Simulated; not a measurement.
System: H5PbCI3N2, a cell derived from the structure in space group 25 by a strain and random displacements, 12 atoms in the cell.

Theory: r²SCAN, plane waves, PAW datasets (generated soft set 1) in a development build.

Cutoff 500 eV; k-mesh 2×2×2 Γ-centred; Fermi–Dirac smearing of 0.15 eV; no spin polarisation; no spin–orbit coupling.

```
H Pb C I N
1.0
    -0.09033    0.00355    6.05268
     6.25845   -0.03885   -0.09227
    -0.03893    6.49837    0.00364
H Pb C I N
5 1 1 3 2
Direct
  0.63064 0.31233 0.43034
  0.63530 0.30647 0.02245
  0.06247 0.30150 0.21555
  0.88882 0.31122 0.90672
  0.88402 0.29730 0.53647
  0.33595 0.80368 0.72257
  0.89845 0.31021 0.22892
  0.34973 0.80868 0.22069
  0.82840 0.80197 0.71340
  0.28809 0.29992 0.71715
  0.79126 0.30634 0.04618
  0.80053 0.30858 0.40015
```

Forces on the other atoms:

| atom | Fx (eV/Å) | Fy (eV/Å) | Fz (eV/Å) |
| --- | --- | --- | --- |
| H1 | -0.022 | -0.904 | 1.066 |
| H2 | 0.095 | 0.113 | -2.835 |
| H3 | -0.092 | 0.116 | 3.755 |
| H4 | -0.068 | 2.330 | -1.077 |
| Pb6 | -0.042 | 0.144 | 0.083 |
| C7 | -0.228 | -4.070 | -4.153 |
| I8 | 0.009 | 0.003 | 0.028 |
| I10 | 0.078 | -0.027 | -0.088 |
| N11 | 0.180 | -0.498 | 5.020 |
| N12 | 0.000 | 3.645 | -2.106 |

(1) What forces (eV/Å) act on H5 and I9, and what is the pressure?

Answers

(1) H5: (0.095, -0.752, 0.296); I9: (-0.006, -0.099, 0.010). The pressure is 3.26 GPa.

The stress includes the program's correction for the finite plane-wave basis.

The k-mesh is modest, so these values aren't fully converged in k. Spin–orbit coupling is left out, which matters for 6p elements such as Tl, Pb and Bi.
